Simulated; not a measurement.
Computed with DFT PBE, scalar-relativistic, plane waves, PAW. All cells share a 420 eV cutoff and Γ-centred k meshes spaced about 0.3 Å⁻¹ or finer (0.25 for metals, 2π included). No spin polarisation.

Temperature and zero-point effects are left out.

Two relaxed structures of Sc2GaAs3:

A.

```
Sc Ga As
1.0
    -1.93374    2.73106    5.89033
     1.93374   -2.73106    5.89033
     1.93374    2.73106   -5.89033
Sc Ga As
2 1 3
Direct
  0.66704 0.66704 0.00000
  0.33296 0.33296 0.00000
  0.00000 0.00000 0.00000
  0.16422 0.66422 0.50000
  0.83578 0.33578 0.50000
  0.50000 0.00000 0.50000
```

B.

```
Sc Ga As
1.0
     3.83885    0.00000    0.00000
    -1.91943    3.32454    0.00000
     0.00000    0.00000    9.61261
Sc Ga As
2 1 3
Direct
  0.66667 0.33333 0.66549
  0.33333 0.66667 0.33451
  0.00000 0.00000 0.00000
  0.00000 0.00000 0.50000
  0.66667 0.33333 0.16012
  0.33333 0.66667 0.83988
```

Question: Which placement of the atoms is lower in energy, and by how much?

Answer: B is lower, by 18 meV/atom. The two share one framework of sites and differ in which element sits where. A has Sc and Ga ordered on rock salt sites, space group Immm (No. 71), 20.7 Å³/atom and no gap on its mesh; B has Sc and Ga ordered on rock salt sites, space group P-3m1 (No. 164), 20.4 Å³/atom and no gap. Counting As atoms around Ga and Sc (those within 1.25 times the shortest such distance or 1.15 times the sum of covalent radii, 1.27 where that leaves under three), A and B both have Sc 6, Ga 6. Both come from trial cells of a structure search, whose lowest cell (I4/mmm, 20.8 Å³/atom) lies 43 meV/atom below the lower of the two.

The k mesh leaves some 4 meV/atom of noise in the energy of each metallic cell. Trial moments fell under 0.15 μB along the way in Immm and P-3m1; another start might hold them. Cells relaxed within their symmetry can be saddle points.

Wall times with 6 atoms in the input, where recorded: PBE single point (2 runs), 23 to 65 s each; PBE cell relaxation (3 runs), 2.9 to 6.7 min each. They ran on one thread of Intel Xeon Platinum 8375C (Ice Lake). Launch command: `dft run input.yaml --threads 1 --pin off --max-ram 2560MiB --backend cpu --events-out ev --progress --plain --runs-dir out`. The times give a sense of scale, and aren't a controlled comparison. The hosts were shared, so the times are rough. The program was a development build.
